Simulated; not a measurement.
# How the conductance of Co/graphene/Cu changes with thickness, part 3 of 6

Wanted: T(E), the conductance and its decay constant for Co/graphene/Cu. The lower electrode is Co hcp(0001), the upper one Cu fcc(111); the barrier is graphene sheets (three sheets in the relaxed core). In the first transport cell, after relaxation, the nearest pair of electrode and barrier is Co–C at 2.95 Å, along the normal, too long for a bond, at the lower face and Cu–C at 3.15 Å, along the normal, too long for a bond, at the upper one. A gap without bonds adds to the barrier. Graphene on such metals has a near and a far binding minimum; the relaxation kept the one next to its start, and the other wasn't searched. All share a net of side 2.46 Å, which strains the lower electrode by -1.2 %, the upper one by -4.2 % and the barrier by +0.0 %, against typed lattice constants near PBE's. The first steps treat the bulk electrodes alone.

PBE+D3(BJ) DFT, plane waves, PAW files (the session's first sound run).

So far. Step 4 (Relaxation): The largest force component on a free atom ends at 0.023 eV/Å. The work functions of the outer faces are 5.04 and 4.89 eV.

### Step 5. The open system: T(E)

This step: PBE DFT, plane waves, PAW files; ballistic transmission by layer matching between semi-infinite leads.

System of this step: Co/graphene/Cu. The cell holds 27 atoms: 13 Co, 6 C and 8 Cu. Its edges and angles: a = 2.460 Å, b = 2.460 Å, c = 65.416 Å, α = 90.0°, β = 90.0°, γ = 120.0°. Regions: left electrode, 13 atoms (13 Co); barrier, 6 atoms (6 C); right electrode, 8 atoms (8 Cu). Vacuum lies along c.

The relaxed core is set between ideal electrode layers (this cell holds 3 atomic planes between the electrodes; where that differs from the relaxed slab, whole periods were copied in or cut out without a new relaxation), which the solver continues as semi-infinite leads. A wide energy window on a coarse mesh (18×18) shows where the Fermi level lies against the barrier's bands; the projected density of states shows how far the metals' states reach in.

input.yaml reads:

```yaml
crystal:
  lattice:
    - [2.46, 0.0, 0.0]
    - [-1.23, 2.1304224933, 0.0]
    - [0.0, 0.0, 65.4159921703]
  atoms:
    - { symbol: Co, position: [0.0, 0.0, 0.1070074728], spin: 1.7 }
    - { symbol: Co, position: [0.33333333, 0.66666667, 0.1376210491], spin: 1.7 }
    - { symbol: Co, position: [0.0, 0.0, 0.1682346254], spin: 1.7 }
    - { symbol: Co, position: [0.33333333, 0.66666667, 0.1988482018], spin: 1.7 }
    - { symbol: Co, position: [0.0, 0.0, 0.2294617781], spin: 1.7 }
    - { symbol: Co, position: [0.33333333, 0.66666667, 0.2600753545], spin: 1.7 }
    - { symbol: Co, position: [0.0, 0.0, 0.2906889308], spin: 1.7 }
    - { symbol: Co, position: [0.33333333, 0.66666667, 0.3213025072], spin: 1.7 }
    - { symbol: Co, position: [0.0, 0.0, 0.3519160835], spin: 1.7 }
    - { symbol: Co, position: [0.33333333, 0.66666667, 0.3825296599], spin: 1.7 }
    - { symbol: Co, position: [0.0, 0.0, 0.4131432362], spin: 1.7 }
    - { symbol: Co, position: [0.33333333, 0.66666667, 0.4437568126], spin: 1.7 }
    - { symbol: Co, position: [0.0, 0.0, 0.4734575163], spin: 1.7 }
    - { symbol: C, position: [0.0, 0.0, 0.518624334] }
    - { symbol: C, position: [0.33333333, 0.66666667, 0.5186225427] }
    - { symbol: C, position: [0.0, 0.0, 0.5701003687] }
    - { symbol: C, position: [0.66666667, 0.33333333, 0.5700969757] }
    - { symbol: C, position: [0.0, 0.0, 0.6211931853] }
    - { symbol: C, position: [0.33333333, 0.66666667, 0.6211878373] }
    - { symbol: Cu, position: [0.0, 0.0, 0.669374802] }
    - { symbol: Cu, position: [0.33333333, 0.66666667, 0.7013911736] }
    - { symbol: Cu, position: [0.66666667, 0.33333333, 0.7333247325] }
    - { symbol: Cu, position: [0.0, 0.0, 0.7652582915] }
    - { symbol: Cu, position: [0.33333333, 0.66666667, 0.7971918504] }
    - { symbol: Cu, position: [0.66666667, 0.33333333, 0.8291254094] }
    - { symbol: Cu, position: [0.0, 0.0, 0.8610589683] }
    - { symbol: Cu, position: [0.33333333, 0.66666667, 0.8929925272] }
magnetization:
  spin_polarized: true
kpoints:
  mp_grid: { grid: [12, 12, 1] }
scf:
  occupations: { method: fermi_dirac, width: 0.1 }
  max_iter: 150
hamiltonian:
  xc: pbe
output:
  transmission:
    kmesh: [18, 18]
    e_range: [-2.5, 2.5]
    de: 0.1
    leads: [[5, 7], [23, 24]]
  dos: { projected: true, e_range: [-6, 5], de: 0.05 }
  write_potential: true
  write_density: true
  volumetric_format: npy
  elf: true
```

Started as:

```sh
dft run input.yaml --threads 4 --pin off --max-ram 10240MiB --backend cpu --events-out ev --progress --plain --runs-dir out
```

Numbers of over 12 decimals in the logs are rounded to 6 here.

Log:

```text
[...]
Crystal: 27 atoms, lattice volume = 342.835 Å³
Basis set: ecut = 420 eV, 6477 PW (Γ)
Bands: 252, of which v1, the nominal top of the filled ones, is band 199 counted from 1 (198 counted from 0)
Symmetry: 6 space group operations
[...]
k-points: 19 of 144 (time reversal used)
[...]
Starting moments: Σ|m| = 22.1 μB on 13 of 27 sites
[...]
SCF iter   1: F=—  HF=-121148.142472 eV  |F-HF|=—  |Δ(HF+E_count)|=         —  Δρ=1.90e-1 (↑1.87e-1 ↓1.90e-1)  dr2=1.97e4  dr2_m=7.85e-1  M=16.998 μB ∫|m|=17.684 μB  β_m=0.30  ethr=3.10e-3  ⟨swp⟩=6.3  Hψ=37351  notcnv=0  defer=338
[...]
SCF iter  22: F=-121144.267903 eV  HF=-121144.267903 eV  |F-HF|=3.44e-8  |Δ(HF+E_count)|=   1.03e-9  Δρ=6.87e-7 (↑3.63e-7 ↓6.87e-7)  dr2=3.50e-8  dr2_m=3.51e-10  M=20.966 μB ∫|m|=22.955 μB  ethr=2.52e-11  ⟨swp⟩=2.4  Hψ=14224  notcnv=0
SCF 1 converged in 22 iterations: F = -121144.267903 eV  dr2 = 3.50e-8
[...]
transmission: 444 of 4440 steps passed
transmission: 888 of 4440 steps passed
[...]
transmission: 4440 of 4440 steps passed
WARN: The output density's exchange-correlation potential varies sharply where the density is thin. Do not read a vacuum level from v_tot or v_xc, or from such a field of the output density. On a cell that repeats whose density bears no net charge and no dipole along the vacuum's axis use v_es (v_loc + v_h of the components); under efield.dipole_correction with no amplitude use v_es + v_field, which holds any externa [...]
SCF converged after 22 iterations
Magnetization: 20.9665 μB (208.9832 up, 188.0168 down)
Absolute magnetization: 22.9625 μB (∫|ρ↑−ρ↓|, with the PAW one-centre terms)
[...]
Per-site moments (μB) at R_I (Å): [(1.772969, 1.012742), (1.705611, 1.012742), (1.656951, 1.012742), (1.661016, 1.012742), (1.659388, 1.012742), (1.659314, 1.012742), (1.656832, 1.012742), (1.658466, 1.012742), (1.657844, 1.012742), (1.663182, 1.012742), (1.654078, 1.012742), (1.699637, 0.992752), (1.726555, 0.992752), (-0.00685832, 0.585866), (0.00904719, 0.585866), (0.000132055, 0.585866), (-0.000123955, 0.585866), [...]
Free energy (F): -121144.267903 eV
[...]
Internal energy: -121143.726859 eV  (E = F + TS)
E sigma→0 (E₀):  -121143.997381 eV
Entropy (-TS):   -0.541044 eV (-20.039 meV/atom)
Fermi energy:    12.664003 eV
[...]
--- Band table (eV; the first three rows and the last of 38) ---
  k-point 0 ↑: bands = [... 195 lower, 10.9565, 10.9677, 10.9677, 11.1020, 11.1020, 11.2374, 11.2581, 11.2581, ... 49 higher]
  k-point 1 ↑: bands = [... 195 lower, 10.9322, 10.9520, 10.9691, 10.9776, 11.0675, 11.0695, 11.1855, 11.2314, ... 49 higher]
  k-point 2 ↑: bands = [... 195 lower, 10.9229, 10.9325, 10.9476, 10.9732, 11.0432, 11.1110, 11.1990, 11.2945, ... 49 higher]
  k-point 18 ↓: bands = [... 195 lower, 13.6735, 13.6759, 13.7096, 13.7174, 13.7198, 13.7562, 13.7620, 13.7876, ... 49 higher]
--- Transmission ---
  basis      : 43 plane waves across, 60 finite elements along
  points     : 37, standing for a mesh of 18 x 18
  energies   : 51 from -2.500000 to 2.500000 eV about the Fermi level, 0.100000 eV apart; the leads are filled to 0.000000 eV, and channels, transmission and decay are at 0.000000 eV
  crystal 0  : Co2, at the sites [5, 7], period 4.0052 Å, over 24.03 Å; its Hamiltonian steps by up to 2.2 meV
    offset         : up to 0.0000 Å between an atom of the period and one for which it stands
    channels       : 5.185185e-1 up, 1.299383e0 down
    conductance    : none, the energies end too early or step too widely for 300 K: set another output.transmission.e_range or a lower de, or, where they end at an eighth of basis.ecutwfc, a higher one
    slowest decay  : 0.0819 /Å at (0.4444, 0.0000)
  crystal 1  : Cu1, at the sites [23, 24], period 2.0890 Å, over 16.71 Å; its Hamiltonian steps by up to 20.0 meV
[...]
channels       : 7.685185e-1 up, 7.685185e-1 down
[...]
slowest decay  : 0.0505 /Å at (0.1111, 0.0000)
  junction   : crystal 0 to crystal 1, 19.32 to 49.71 Å
    transmission   : 4.943233e-5 up, 8.648028e-5 down
[...]
```

The job ended after 9 min (4 threads of Arm Neoverse V1, shared host; peak memory 4.3 GiB).

In the SCF lines HF is the Harris–Foulkes energy and dr2 the Hartree energy of the density residual, in eV; the loop may stop once dr2 is under the threshold and the program's other checks hold. Hψ counts applications of the Hamiltonian.

Numbers from this step:

```yaml
free_energy: -121144.2679 eV
fermi_energy: 12.66 eV
magnetization: 20.97 μB
absolute_magnetization: 22.96 μB
level_to_which_the_leads_are_filled: 0 eV from the Fermi level
transmission_at_the_fermi_level_spin_up: 4.94e-5
transmission_at_the_fermi_level_spin_down: 8.65e-5
potential_step_in_the_lower_lead: 2.2 meV
potential_step_in_the_upper_lead: 20 meV
```

Each spin. The transmission, zone mean by energy, zero at the Fermi level:

```
energy (eV)  transmission, up  transmission, down
      -2.50            0.0295              0.0845
      -2.30            0.0158              0.0460
      -2.20            0.0237              0.0240
      -2.00            0.0191             0.00443
      -1.90            0.0371              0.0246
      -1.80            0.0304              0.0218
      -1.60           0.00624             0.00864
      -1.50            1.2e-4              6.5e-5
      -1.30            1.1e-4              5.4e-5
      -1.10            1.2e-4              4.1e-5
      -0.90            5.9e-5              6.3e-5
      -0.80            5.2e-5              6.0e-5
      -0.60            5.3e-5              5.0e-5
      -0.40            5.3e-5              1.2e-4
      -0.30            5.1e-5              4.4e-5
      -0.10            5.2e-5              1.6e-4
       0.00            4.9e-5              8.6e-5
       0.10            5.2e-5              2.4e-4
       0.30            6.0e-5              1.2e-4
       0.40            6.3e-5              1.0e-4
       0.60            5.1e-5              8.4e-5
       0.80            2.2e-4              1.4e-4
       0.90            1.5e-4              3.4e-4
       1.10            2.2e-4              2.9e-4
       1.30           0.00331             0.00876
       1.50            0.0175              2.8e-4
       1.60            0.0275              8.7e-4
       1.80            0.0640              0.0135
       1.90            0.0699              0.0375
       2.00            0.0492              0.0334
       2.20            0.0445              0.0175
       2.30            0.0506              0.0248
       2.50            0.0327              0.0425
```

Each spin. Table of open channels, zone mean by energy, zero at the Fermi level:

```
energy (eV)  lower lead, up  upper lead, up  lower lead, down  upper lead, down
      -2.50            1.40            1.75              1.32              1.75
      -2.30            1.78            1.76              1.34              1.76
      -2.00            1.54            1.63             0.491              1.63
      -1.70            1.43            1.31             0.630              1.31
      -1.50            1.45             0.5              1.22               0.5
      -1.30            1.34           0.574              1.30             0.574
      -1.00            1.56           0.620              1.31             0.620
      -0.70            1.77           0.694              1.21             0.694
      -0.50           0.883           0.694              1.40             0.694
      -0.30           0.540           0.731              1.29             0.731
       0.00           0.519           0.769              1.30             0.769
       0.30           0.704           0.787              1.21             0.787
       0.50           0.667           0.787              1.21             0.787
       0.70           0.648           0.787              1.23             0.787
       1.00           0.741           0.824              1.92             0.824
       1.30           0.796           0.824              1.48             0.824
       1.50           0.769           0.796             0.574             0.796
       1.70           0.769           0.759             0.630             0.759
       2.00           0.787           0.778             0.759             0.778
       2.30           0.843           0.741             0.722             0.741
       2.50           0.843           0.704             0.778             0.704
```

Transmission over k1 and k2. At 0.0000 eV from the Fermi level, spin up.

Ten even steps from '_' (0.00 × 1e-4) to '@' (3.25 × 1e-4):
```
____________________________________
________........____________________
______....::::::....________________
____....::::----::::....____________
____..::::==++++++==::::..__________
____..::--++##@@@@##++--::..________
____..::--++@@______@@++--::..______
______..::++@@________@@++::..______
______..::==##__________##==::..____
________..::++@@________@@++::..____
________..::--++@@______@@++--::..__
__________..::--++##@@@@##++--::..__
____________..::::==++++++==::::..__
______________....::::----::::....__
__________________....::::::....____
______________________........______
____________________________________
____________________________________
```
Columns: k1 (b1) from -0.5 to 0.444; rows upwards: k2 (b2) from -0.5 to 0.444.

Open channels of the lower lead, spin up over k1 and k2. At 0.0000 eV from the Fermi level, spin up.

Ten even steps from '0' (0.00) to '9' (1.00):
```
000000000000000000
009999999900000000
009999999990000000
009999999999000000
009999999999900000
009999999999990000
009999999999999000
009999999999999900
009999999099999990
000999999999999990
000099999999999990
000009999999999990
000000999999999990
000000099999999990
000000009999999990
000000000999999990
000000000000000000
000000000000000000
```
Columns: k1 (b1) from -0.5 to 0.444; rows upwards: k2 (b2) from -0.5 to 0.444.

Open channels of the upper lead, spin up over k1 and k2. At 0.0000 eV from the Fermi level, spin up.

Values, 12 rows by 16 columns, each cell a mean:
```
1.00 1.00 1.00 1.00 1.00 1.00 1.00 1.00 1.00 0.85 0.22 0.00 0.00 0.00 0.00 0.00
1.00 1.00 1.00 1.00 1.00 1.00 1.00 1.00 1.00 1.00 0.89 0.37 0.00 0.00 0.00 0.00
1.00 1.00 1.00 1.00 1.00 1.00 1.00 1.00 1.00 1.00 1.00 1.00 0.63 0.11 0.00 0.00
1.00 1.00 1.00 1.00 1.00 1.00 1.00 1.00 1.00 1.00 1.00 1.00 1.00 0.78 0.15 0.00
1.00 1.00 1.00 1.00 1.00 1.00 0.22 0.00 0.07 0.74 1.00 1.00 1.00 1.00 1.00 0.41
1.00 1.00 1.00 1.00 1.00 1.00 0.22 0.00 0.00 0.07 0.56 1.00 1.00 1.00 1.00 1.00
0.96 0.74 1.00 1.00 1.00 1.00 1.00 0.41 0.00 0.00 0.33 1.00 1.00 1.00 1.00 1.00
0.89 0.07 0.56 1.00 1.00 1.00 1.00 1.00 0.67 0.67 0.78 1.00 1.00 1.00 1.00 1.00
0.89 0.00 0.00 0.30 0.85 1.00 1.00 1.00 1.00 1.00 1.00 1.00 1.00 1.00 1.00 1.00
0.89 0.00 0.00 0.00 0.19 0.78 1.00 1.00 1.00 1.00 1.00 1.00 1.00 1.00 1.00 1.00
0.89 0.00 0.00 0.00 0.00 0.00 0.52 0.96 1.00 1.00 1.00 1.00 1.00 1.00 1.00 1.00
0.96 0.67 0.67 0.67 0.67 0.67 0.67 0.96 1.00 1.00 1.00 1.00 1.00 1.00 1.00 1.00
```
Columns: k1 (b1) from -0.5 to 0.444; rows upwards: k2 (b2) from -0.5 to 0.444.

Transmission over k1 and k2. At 0.0000 eV from the Fermi level, spin dn; zeros and values more than six decades under the largest are shown at that floor.

log10 of the mean of each cell; the least values stand at a floor. Values, 12 rows by 16 columns:
```
-4.3 -4.5 -4.6 -5.6 -6.1 -6.1 -5.5 -4.5 -4.7 -4.2 -6.4 -9.1 -9.1 -9.1 -9.1 -9.1
-5.3 -4.8 -5.9 -6.1 -4.2 -3.9 -3.9 -4.8 -5.6 -4.8 -5.5 -6.0 -9.1 -9.1 -9.1 -9.1
-6.4 -6.0 -4.7 -4.3 -3.9 -3.9 -4.2 -3.8 -4.0 -4.4 -4.4 -6.2 -6.7 -7.5 -9.1 -9.1
-5.8 -6.1 -4.2 -3.9 -3.7 -3.3 -3.2 -3.2 -3.3 -3.7 -4.1 -4.2 -6.2 -5.8 -6.4 -9.1
-4.5 -4.8 -4.4 -4.1 -3.9 -3.2 -3.7 -9.1 -4.2 -3.3 -3.5 -3.9 -4.1 -5.5 -4.8 -4.6
-3.9 -4.6 -6.2 -4.8 -3.7 -3.2 -3.8 -9.1 -9.1 -4.2 -3.4 -3.4 -3.9 -6.2 -4.8 -4.4
-4.2 -4.3 -4.6 -5.7 -4.1 -3.8 -3.3 -3.5 -9.1 -9.1 -3.5 -3.2 -3.8 -4.2 -4.8 -4.4
-5.7 -6.9 -5.8 -5.6 -4.4 -4.0 -4.2 -3.4 -3.3 -3.2 -3.2 -3.3 -4.0 -3.9 -4.4 -5.6
-6.6 -9.1 -9.1 -7.0 -6.6 -6.3 -4.0 -4.1 -3.7 -3.7 -3.9 -3.7 -3.8 -4.0 -4.5 -6.2
-5.8 -9.1 -9.1 -9.1 -7.2 -5.8 -5.5 -5.7 -5.4 -4.2 -3.9 -3.9 -4.1 -6.4 -5.8 -5.5
-4.6 -9.1 -9.1 -9.1 -9.1 -9.1 -6.0 -4.2 -5.1 -4.8 -5.8 -6.3 -6.1 -5.6 -4.8 -4.4
-3.9 -4.3 -5.9 -6.0 -6.7 -5.9 -5.9 -4.1 -4.0 -4.2 -5.6 -5.9 -6.3 -5.6 -4.8 -4.2
```
Columns: k1 (b1) from -0.5 to 0.444; rows upwards: k2 (b2) from -0.5 to 0.444.

Open channels of the lower lead, spin down over k1 and k2. At 0.0000 eV from the Fermi level, spin dn.

Ten even steps from '0' (0.00) to '9' (3.00):
```
993333333993333333
333333333333333333
333336663333333333
333336006333333333
333663333366333333
333603666630633333
333603666663063333
933363666666363339
993333666666633339
993336366666636333
333336036666630633
333333603666630633
333333366333336633
333333333360063333
333333333336663333
333333333333333333
933333339933333339
993333339993333339
```
Columns: k1 (b1) from -0.5 to 0.444; rows upwards: k2 (b2) from -0.5 to 0.444.

Spin density in the ca plane at fractional y = 1.000, with atoms of Co and C and Cu within 0.2 Å of it.

Ten even steps from '0' (-1.71 × 1e-2 e/Å³) to '9' (0.16 × 1e-2 e/Å³), each cell a mean:
```
34789999999999999999999999999999999999999999
77899999999999999999999999999999999999999999
99999999999999999999999999999999999999999999
99999999999999999999999999999999999999999999
99999999999999999999999999999999999999999999
88899999999999999999999999999999999999999999
55889999999999999999999999999999999999999999
03788999999999999999999999999999999999999999
```
Columns run along c (16.0 Å, from fractional 0.52 to 0.77 of the cell), rows up along a (2.5 Å). Atoms in or near the plane, at fractional coordinates: C at (0.57, 0.00), C at (0.62, 0.00), Cu at (0.67, 0.00), Cu at (0.77, 0.00).

Valence density in the ca plane at fractional y = 1.000, with atoms of Co and C and Cu within 0.2 Å of it. It is the smooth field of the valence electrons, not physical close to the nuclei.

Values in e/Å³, 5 rows by 16 columns, each cell a mean:
```
 1  0  1  1  0  0  1  0  0 13  4  0  0  0  0  6
 1  0  0  1  0  0  1  0  0  1  1  1  0  1  1  1
 0  0  0  1  0  0  1  0  0  0  0  1  1  1  1  0
 1  0  0  1  0  0  1  0  0  3  1  0  0  0  0  2
 1  0  1  2  0  0  2  1  0 24  7  0  0  0  0 10
```
Columns run along c (16.0 Å, from fractional 0.52 to 0.77 of the cell), rows up along a (2.5 Å). Atoms in or near the plane, at fractional coordinates: C at (0.57, 0.00), C at (0.62, 0.00), Cu at (0.67, 0.00), Cu at (0.77, 0.00).

ELF in the ca plane at fractional y = 1.000, with atoms of Co and C and Cu within 0.2 Å of it. It is the smooth field of the valence electrons, not physical close to the nuclei.

Values, 5 rows by 16 columns, each cell a mean:
```
0.58 0.12 0.55 0.53 0.31 0.35 0.53 0.50 0.10 0.41 0.26 0.24 0.23 0.23 0.25 0.29
0.60 0.07 0.48 0.72 0.23 0.26 0.72 0.42 0.11 0.20 0.20 0.18 0.19 0.19 0.19 0.20
0.48 0.06 0.39 0.58 0.18 0.20 0.58 0.34 0.12 0.22 0.22 0.18 0.19 0.19 0.18 0.23
0.65 0.09 0.54 0.74 0.27 0.30 0.75 0.48 0.10 0.23 0.20 0.19 0.20 0.19 0.20 0.21
0.49 0.13 0.52 0.34 0.32 0.36 0.33 0.48 0.10 0.54 0.31 0.27 0.25 0.25 0.27 0.35
```
Columns run along c (16.0 Å, from fractional 0.52 to 0.77 of the cell), rows up along a (2.5 Å). Atoms in or near the plane, at fractional coordinates: C at (0.57, 0.00), C at (0.62, 0.00), Cu at (0.67, 0.00), Cu at (0.77, 0.00).

At the Fermi level the transmission is 4.9e-5 (up) and 8.6e-5 (down), as a zone mean for one spin on this coarse mesh. At the Fermi level the layers of this cell's barrier hold from 0.012 to 0.032 states an eV and atom. In the worse lead the potential repeats within 20 meV, which the program lets pass.

(Part 3 of 6 ends here.)

[Logs are printed without paths, hosts, clocks, repeated set-up lines and the standing remarks that a program may print on its own settings, such as how far it seeks lower states.]

[Hosts, paths, dates, database ids (printed as entryN), source tags and the programs' standing remarks are cut or masked in the printed files.]
